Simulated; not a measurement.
Input

```yaml
crystal:
  lattice:
    - [3.652194988, 0.0, 0.0]
    - [-1.826097494, 3.1628936392, 0.0]
    - [0.0, 0.0, 6.0219994471]
  atoms:
    - { symbol: Pb, position: [0.3333333333, 0.6666666667, 0.25] }
    - { symbol: Pb, position: [0.6666666667, 0.3333333333, 0.75] }
hamiltonian:
  xc: blyp
  pseudopotentials:
    kind: paw
    paw:
      Pb: "pseudopotentials/Pb.paw"
basis:
  ecutwfc: 420
  fft_grid_basis: typed
kpoints:
  mp_grid: { grid: [16, 16, 9], shift: [0, 0, 0] }
magnetization:
  spin_polarized: false
scf:
  occupations: { method: fermi_dirac, width: 0.1 }
```

Output

```
Engine: dft, aarch64-unknown-linux-gnu
Pseudopotentials: kind: paw
Pseudopotential: Pb, paw, valence charge 14, recommended cutoff 420 eV (normal) 
Functional definition: BLYP
  parameter beta = 0.0042
  parameter a = 0.04918
  parameter b = 0.132
  parameter c = 0.2533
  parameter d = 0.349
  exchange = b88_x(beta = beta)
  correlation = lyp_c(a = a, b = b, c = c, d = d)
Crystal: 2 atoms, lattice volume = 69.563 Å³
Basis set: ecut = 420 eV, 1341 PW (Γ), exchange–correlation on 50×50×90 points (8 copies of the dense FFT grid, shifted against one another)
Bands: 18, of which v1, the nominal top of the filled ones, is band 14 counted from 1 (13 counted from 0)
Symmetry: 24 space group operations
Space group: P63/mmc (ITA 194), of the structure as read, at distance tolerance 4.1e-5 Å
k-points: 150 of 2304
Non-local potential: Pb, projectors of the file, l = 0: 2, l = 1: 2, l = 2: 2, l = 3: 2
PAW form: soft (Blöchl's): semilocal exchange-correlation on the pseudo side does not see the compensation charge
PAW frozen core: Pb, regenerated for the run's functional, and the local potential with it (the file was generated under x = pbe(κ = 0.804, μ = 0.2195149727645171), c = pbe(β = 0.06672455060314922))
PAW one-centre angular grid: Pb, 590 points (default); XC on 64 Gauss nodes
Initial density: superposition of atomic densities (neutral atoms: chi_scale 0, normalization atom), corrected by the library's trained network
Initial wavefunctions: pseudopotential atomic-orbital guess
Functional: x = b88, c = lyp
SCF iter   1: F=—  HF=-23869.277322 eV  |F-HF|=—  |Δ(HF+E_count)|=         —  Δρ=5.36e-3  dr2=1.38e-2  ethr=1.77e-3  ⟨swp⟩=6.0  Hψ=12455  notcnv=0
SCF iter   2: F=—  HF=-23869.275142 eV  |F-HF|=—  |Δ(HF+E_count)|=   2.18e-3  Δρ=3.28e-3  dr2=5.76e-3  ethr=4.92e-5  ⟨swp⟩=1.2  Hψ=3937  notcnv=0
SCF iter   3: F=—  HF=-23869.275386 eV  |F-HF|=—  |Δ(HF+E_count)|=   2.44e-4  Δρ=7.66e-4  dr2=5.35e-4  ethr=2.06e-5  ⟨swp⟩=2.0  Hψ=4799  notcnv=0
SCF iter   4: F=—  HF=-23869.275621 eV  |F-HF|=—  |Δ(HF+E_count)|=   2.35e-4  Δρ=1.05e-3  dr2=4.93e-4  ethr=1.91e-6  ⟨swp⟩=2.0  Hψ=4809  notcnv=0
SCF iter   5: F=—  HF=-23869.275408 eV  |F-HF|=—  |Δ(HF+E_count)|=   2.13e-4  Δρ=6.51e-5  dr2=3.32e-6  ethr=1.76e-6  ⟨swp⟩=2.0  Hψ=4509  notcnv=0
SCF iter   6: F=—  HF=-23869.275416 eV  |F-HF|=—  |Δ(HF+E_count)|=   7.79e-6  Δρ=2.36e-5  dr2=4.87e-7  ethr=1.19e-8  ⟨swp⟩=2.0  Hψ=3368  notcnv=0
SCF iter   7: F=-23869.275416 eV  HF=-23869.275416 eV  |F-HF|=3.01e-9  |Δ(HF+E_count)|=   7.60e-7  Δρ=5.90e-6  dr2=3.64e-8  ethr=3.57e-10  ⟨swp⟩=3.0  Hψ=5709  notcnv=0
SCF 1 converged in 7 iterations: F = -23869.275416 eV  dr2 = 3.64e-8
SCF converged after 7 iterations
Free energy (F): -23869.275416 eV
Harris-Foulkes:  -23869.275416 eV  (|F-HF|=3.01e-9)
Internal energy: -23869.228617 eV  (E = F + TS)
E sigma→0 (E₀):  -23869.252017 eV
Entropy (-TS):   -0.046799 eV (-23.400 meV/atom)
Fermi energy:    9.467710 eV
--- Per-component energies (eV) ---
  E_band       = -112.993258
  E_kinetic    = 576.670550
  E_local      = -2208.356269  (includes V_loc(G=0)·N_el)
  E_nonlocal   = 693.678297
  E_hartree    = 872.310832
  E_xc         = -435.832099
  E_vxc        = -257.961131  (∫ρ·V_xc dr)
  E_paw        = -20870.328730  (= ΣΔE_a)
  E_vpaw       = -661.654643  (= ΣTr[D̂ρ^β])
  E_aug_tail   = 0.000095  (compensation charges beyond the density's cutoff)
  E_ewald      = -2497.142541
  E_core_change = -0.228752  (= ΣΔE_core)
  E_smearing   = -0.046799  (= −TS)
  E_closure    = -0.000000  (closes the sum)
  Σ components = -23869.275416   (vs F -23869.275416, Δ=0.00e0)
```

The run behind this (2 atoms in its input) took 3.8 s of wall time on 2 threads of Arm Neoverse V1. The host was shared with other jobs. The program was a development build.
